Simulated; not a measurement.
Input

```yaml
crystal:
  lattice:
    - [0.0, 1.7596893266, 1.7596893266]
    - [1.7596893266, 0.0, 1.7596893266]
    - [1.7596893266, 1.7596893266, 0.0]
  atoms:
    - { symbol: Ni, position: [0.0, 0.0, 0.0], spin: 0.672, spin_axis: [0, 0, 1] }
hamiltonian:
  xc: pbe
  pseudopotentials:
    kind: paw_fr
    paw:
      Ni: "pseudopotentials/Ni.paw"
basis:
  ecutwfc: 420
  fft_grid_basis: typed
kpoints:
  mp_grid: { grid: [15, 15, 15], shift: [0, 0, 0] }
magnetization:
  noncollinear: true
  spin_orbit: true
scf:
  occupations: { method: fermi_dirac, width: 0.05 }
```

Terminal output

```
Engine: dft, x86_64-unknown-linux-gnu
Pseudopotentials: kind: paw_fr
Pseudopotential: Ni, paw_fr, valence charge 18, recommended cutoff 420 eV (normal) 
Functional definition: PBE
  parameter kappa = 0.804
  parameter beta = 0.06672455060314922
  exchange = pbe_x(kappa = kappa, mu = beta*pi^2/3)
  correlation = pbe_c(beta = beta)
Crystal: 1 atoms, lattice volume = 10.898 Å³
Basis set: ecut = 420 eV, 181 PW (Γ)
Bands: 26, of which v1, the nominal top of the filled ones, is band 18 counted from 1 (17 counted from 0)
Symmetry: 8 space group operations + 8 with time reversal
Magnetic group: BNS 139.537 (UNI 1197), of the structure as read, at distance tolerance 2.2e-5 Å
k-points: 288 of 3375 (time reversal used)
Projection manifold: j_resolved (fully-relativistic pseudo-atomic orbitals)
Non-local potential: Ni, projectors of the file, l = 0: 3, l = 1: 4, l = 2: 6, l = 3: 2
PAW form: soft (Blöchl's): semilocal exchange-correlation on the pseudo side does not see the compensation charge
PAW one-centre angular grid: Ni, 590 points (default); XC on 64 Gauss nodes
Initial density: superposition of atomic densities (chi_scale 0.1, normalization cell)
Starting moments: Σ|m| = 0.672 μB on 1 of 1 site
Initial wavefunctions: pseudopotential atomic-orbital guess
Functional: x = pbe(κ = 0.804, μ = 0.2195149727645171), c = pbe(β = 0.06672455060314922)
iter 1 solved again at ethr=2.86e-4 eV; its pass at ethr=3.10e-3 eV (dr2=5.15e-2 eV) is discarded
SCF iter   1: F=—  HF=-5840.022494 eV  |F-HF|=—  |Δ(HF+E_count)|=         —  Δρ=3.44e-2  dr2=4.98e-2  dr2_m=1.87e-2  ethr=2.86e-4  |M|=6.23e-1 ∫|m|=6.49e-1 μB  |m|>n=0.0e0 m-floor=0.0e0 τ_xc=0.0e0 mc-row=0.0e0  β_m=1.00  ⟨swp⟩=1.9  Hψ=48346  notcnv=0
SCF iter   2: F=—  HF=-5840.024625 eV  |F-HF|=—  |Δ(HF+E_count)|=   2.13e-3  Δρ=1.38e-2  dr2=2.81e-3  dr2_m=4.22e-3  ethr=2.77e-4  |M|=6.33e-1 ∫|m|=6.93e-1 μB  |m|>n=0.0e0 m-floor=0.0e0 τ_xc=3.4e-5 mc-row=0.0e0  β_m=1.00  ⟨swp⟩=2.3  Hψ=12605  notcnv=0  defer=9
SCF iter   3: F=—  HF=-5840.026008 eV  |F-HF|=—  |Δ(HF+E_count)|=   1.38e-3  Δρ=1.41e-2  dr2=6.13e-3  dr2_m=2.13e-4  ethr=1.56e-5  |M|=6.31e-1 ∫|m|=7.03e-1 μB  |m|>n=0.0e0 m-floor=0.0e0 τ_xc=7.2e-5 mc-row=0.0e0  β_m=1.00  ⟨swp⟩=2.2  Hψ=14552  notcnv=0  defer=251
SCF iter   4: F=—  HF=-5840.032075 eV  |F-HF|=—  |Δ(HF+E_count)|=   6.07e-3  Δρ=2.62e-3  dr2=9.71e-5  dr2_m=1.74e-4  ethr=1.56e-5  |M|=6.35e-1 ∫|m|=7.12e-1 μB  |m|>n=0.0e0 m-floor=0.0e0 τ_xc=1.0e-4 mc-row=0.0e0  β_m=1.00  ⟨swp⟩=2.0  Hψ=14563  notcnv=0  defer=319
SCF iter   5: F=—  HF=-5840.034937 eV  |F-HF|=—  |Δ(HF+E_count)|=   2.86e-3  Δρ=2.13e-3  dr2=8.64e-5  dr2_m=1.15e-4  ethr=5.40e-7  |M|=6.39e-1 ∫|m|=7.19e-1 μB  |m|>n=0.0e0 m-floor=0.0e0 τ_xc=1.2e-4 mc-row=0.0e0  β_m=1.00  ⟨swp⟩=2.0  Hψ=12396  notcnv=0  defer=319
SCF iter   6: F=—  HF=-5840.036745 eV  |F-HF|=—  |Δ(HF+E_count)|=   1.81e-3  Δρ=1.63e-3  dr2=1.49e-5  dr2_m=6.81e-5  ethr=4.80e-7  |M|=6.42e-1 ∫|m|=7.24e-1 μB  |m|>n=0.0e0 m-floor=0.0e0 τ_xc=1.4e-4 mc-row=0.0e0  β_m=0.30  ⟨swp⟩=2.1  Hψ=11326  notcnv=0  defer=319
Mixer restart at iter 6: flushing history
spin-set hold released at iteration 6 (site moments contracting): the magnetisation degrees of freedom join the quasi-Newton model from the next iteration; the mixer history was flushed
SCF iter   7: F=—  HF=-5840.038122 eV  |F-HF|=—  |Δ(HF+E_count)|=   1.38e-3  Δρ=2.31e-3  dr2=4.35e-6  dr2_m=1.34e-4  ethr=8.26e-8  |M|=6.45e-1 ∫|m|=7.28e-1 μB  |m|>n=0.0e0 m-floor=0.0e0 τ_xc=1.5e-4 mc-row=0.0e0  β_m=0.59  ⟨swp⟩=2.0  Hψ=12392  notcnv=0  defer=319
SCF iter   8: F=—  HF=-5840.039777 eV  |F-HF|=—  |Δ(HF+E_count)|=   1.65e-3  Δρ=2.18e-3  dr2=2.72e-4  dr2_m=6.69e-5  ethr=2.42e-8  |M|=6.51e-1 ∫|m|=7.39e-1 μB  |m|>n=0.0e0 m-floor=0.0e0 τ_xc=1.9e-4 mc-row=0.0e0  β_m=0.63  ⟨swp⟩=3.0  Hψ=17123  notcnv=0  defer=319
SCF iter   9: F=—  HF=-5840.039830 eV  |F-HF|=—  |Δ(HF+E_count)|=   5.30e-5  Δρ=2.92e-3  dr2=5.01e-4  dr2_m=6.95e-5  ethr=2.42e-8  |M|=6.55e-1 ∫|m|=7.44e-1 μB  |m|>n=0.0e0 m-floor=0.0e0 τ_xc=2.0e-4 mc-row=0.0e0  β_m=0.52  ⟨swp⟩=3.5  Hψ=18112  notcnv=0  defer=319
SCF iter  10: F=—  HF=-5840.039744 eV  |F-HF|=—  |Δ(HF+E_count)|=   8.59e-5  Δρ=1.79e-4  dr2=1.38e-7  dr2_m=8.02e-7  ethr=2.42e-8  |M|=6.54e-1 ∫|m|=7.44e-1 μB  |m|>n=0.0e0 m-floor=0.0e0 τ_xc=2.1e-4 mc-row=0.0e0  β_m=0.76  ⟨swp⟩=3.1  Hψ=14822  notcnv=0  defer=319
SCF iter  11: F=—  HF=-5840.039744 eV  |F-HF|=—  |Δ(HF+E_count)|=   3.68e-7  Δρ=3.24e-5  dr2=6.28e-8  dr2_m=1.47e-8  ethr=5.56e-10  |M|=6.54e-1 ∫|m|=7.44e-1 μB  |m|>n=0.0e0 m-floor=0.0e0 τ_xc=2.1e-4 mc-row=0.0e0  β_m=0.88  ⟨swp⟩=3.0  Hψ=18865  notcnv=0
SCF iter  12: F=-5840.039744 eV  HF=-5840.039744 eV  |F-HF|=3.00e-10  |Δ(HF+E_count)|=   1.43e-8  Δρ=5.98e-6  dr2=7.45e-10  dr2_m=8.93e-10  ethr=3.49e-10  |M|=6.54e-1 ∫|m|=7.44e-1 μB  |m|>n=0.0e0 m-floor=0.0e0 τ_xc=2.1e-4 mc-row=0.0e0  ⟨swp⟩=2.2  Hψ=14031  notcnv=0
SCF 1 converged in 12 iterations: F = -5840.039744 eV  dr2 = 7.45e-10
SCF converged after 12 iterations
Magnetization: |M| = 0.6536 μB,  M = (-0.0000, +0.0000, +0.6536) μB
Absolute magnetization: 0.7448 μB (∫|m|, with the PAW one-centre terms)
  site 0: m = (+0.0000, -0.0000, +0.6924) μB, |m| = 0.6924 μB  (R = 1.03 Å)
Free energy (F): -5840.039744 eV
Harris-Foulkes:  -5840.039744 eV  (|F-HF|=3.00e-10)
Internal energy: -5840.026129 eV  (E = F + TS)
E sigma→0 (E₀):  -5840.032937 eV
Entropy (-TS):   -0.013615 eV (-13.615 meV/atom)
Fermi energy:    18.150748 eV
--- Per-component energies (eV) ---
  E_band       = -285.118740
  E_kinetic    = 282.031681
  E_local      = -3439.341423  (includes V_loc(G=0)·N_el)
  E_nonlocal   = 635.216911
  E_hartree    = 1435.540173
  E_xc         = -84.795518
  E_vxc        = -109.343012  (∫ρ·V_xc dr)
  E_paw        = -1629.703773  (= ΣΔE_a)
  E_vpaw       = -524.765872  (= ΣTr[D̂ρ^β])
  E_aug_tail   = 0.000588  (compensation charges beyond the density's cutoff)
  E_ewald      = -3038.974768
  E_smearing   = -0.013615  (= −TS)
  E_closure    = 0.000000  (closes the sum)
  Σ components = -5840.039744   (vs F -5840.039744, Δ=0.00e0)
```

Time and hardware: the run behind this took 37 s (wall time) on one thread (processor not recorded). The program was a development build.
